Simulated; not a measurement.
Is this CdHg₃Se₄ stable against decomposition?

All numbers below come from DFT PBE, scalar-relativistic, plane waves, PAW. Settings: cutoff 420 eV, Γ-centred meshes spaced at most about 0.3 Å⁻¹, and about 0.25 Å⁻¹ or finer for metals (2π included), Gaussian smearing. No spin polarisation.

Energies over the elements count from the elements' standard structures at the same level, with no fitted energy shifts. The references include crystalline Hg.

All energies are static (0 K, no zero-point motion). For metals, differences of a few meV/atom aren't resolved. These runs have no spin–orbit coupling, which can matter for Hg. The reference form of Se is held partly by dispersion forces, which this level lacks.

The competitors are the elements and 9 reference phases of this chemical system (from databases or known types, among them Cd2Hg, Cd3Hg, CdHg, CdHg2, CdHg3, CdHgSe2, CdSe, CdSe2), relaxed at the same level; other known phases may be missing.

The candidate was reached from: Cd and Hg ordered on zinc blende sites.

```cif
data_structure
_symmetry_space_group_name_H-M 'P-4m2'
_symmetry_Int_Tables_number 115
_cell_length_a 4.4199
_cell_length_b 4.4199
_cell_length_c 12.4648
_cell_angle_alpha 90.000
_cell_angle_beta 90.000
_cell_angle_gamma 90.000
_cell_volume 243.50
loop_
_atom_site_label
_atom_site_type_symbol
_atom_site_symmetry_multiplicity
_atom_site_Wyckoff_symbol
_atom_site_fract_x
_atom_site_fract_y
_atom_site_fract_z
_atom_site_occupancy
Cd1 Cd 1 c 0.50000 0.50000 0.50000 1
Hg1 Hg 2 e 0.00000 0.00000 0.74858 1
Hg2 Hg 1 b 0.50000 0.50000 0.00000 1
Se1 Se 2 g 0.50000 0.00000 0.87429 1
Se2 Se 2 g 0.50000 0.00000 0.37735 1
```

Problem. Where does it stand against these competitors?

Solution. Too close to call. Its formation energy is -0.320 eV/atom. The lowest competing mixture at this composition is this:

| phase | space group | source | share of atoms | ΔE_f (eV/atom) |
| --- | --- | --- | --- | --- |
| CdSe | F-43m (No. 216) | Materials Project | 0.2500 | -0.633 |
| HgSe | F-43m (No. 216) | COD | 0.7500 | -0.219 |

The mixture lies at -0.323 eV/atom, and the candidate lies level with it within the noise. The candidate matches no cell in the subsets of the Crystallography Open Database and the Materials Project at hand.
